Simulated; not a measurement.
Theory: DFT PBE, scalar-relativistic, plane waves, PAW. Settings: cutoff 420 eV, Γ-centred meshes spaced at most about 0.3 Å⁻¹, and about 0.25 Å⁻¹ or finer for metals (2π included), Gaussian smearing. No spin polarisation.

All energies are static (0 K, no zero-point motion).

Compare these two cells of Nb2SiO2, each relaxed at this level.

A.

```
CELL_PARAMETERS angstrom
1.50077 0.86647 9.99122
-1.50077 0.86647 9.99122
0.00000 -1.73294 9.99122
ATOMIC_POSITIONS crystal
Nb 0.59382 0.59382 0.59382
Nb 0.40618 0.40618 0.40618
Si 0.00000 0.00000 0.00000
O 0.11013 0.11013 0.11013
O 0.88987 0.88987 0.88987
```

B.

```
CELL_PARAMETERS angstrom
-1.44071 1.44071 7.18588
1.44071 -1.44071 7.18588
1.44071 1.44071 -7.18588
ATOMIC_POSITIONS crystal
Nb 0.13763 0.13763 0.00000
Nb 0.86237 0.86237 0.00000
Si 0.50000 0.50000 0.00000
O 0.69676 0.69676 0.00000
O 0.30323 0.30323 0.00000
```

Task: Which would you expect to be lower, and how large is the difference?

Result: B is lower, by 29 meV/atom. A has space group R-3m (No. 166), 15.6 Å³/atom and no gap on its mesh; B has space group I4/mmm (No. 139), 11.9 Å³/atom and no gap. The shortest distance is 2.06 Å (Nb–O) in A and 2.21 Å (Nb–O) in B. In A, Nb is surrounded by 3 O at 2.06 Å, 3 Si at 2.79 Å and 6 Nb at 3.00 Å; Si is surrounded by 6 Nb at 2.79 Å, 6 Si at 3.00 Å and 2 O at 3.30 Å; O has 3 Nb at 2.06 Å, 6 O at 3.00 Å and 1 Si at 3.30 Å. In B, around Nb lie 4 O at 2.21 Å, 1 O at 2.38 Å, 4 Si at 2.84 Å and 4 Nb at 2.88 Å; Si has 2 O at 2.83 Å, 8 Nb at 2.84 Å and 4 Si at 2.88 Å; around O lie 4 Nb at 2.21 Å, 1 Nb at 2.38 Å, 4 O at 2.55 Å, 1 Si at 2.83 Å and 4 O at 2.88 Å. Both come from invented guesses. The lowest form computed isn't among them: it has space group I4/mmm (No. 139), 12.8 Å³/atom and lies 83 meV/atom below the best shown.

The k mesh leaves some 4 meV/atom of noise in the energy of each metallic cell. Weakly bound directions are ill-defined at this level, which has no dispersion term (R-3m), and this can change margins and order among such cells. A magnetic state wasn't ruled out in cells without spin, among them R-3m, I4/mmm. Cells relaxed within their symmetry can be saddle points. Some types were kept out of the candidates beforehand, so the set may lack a known form.
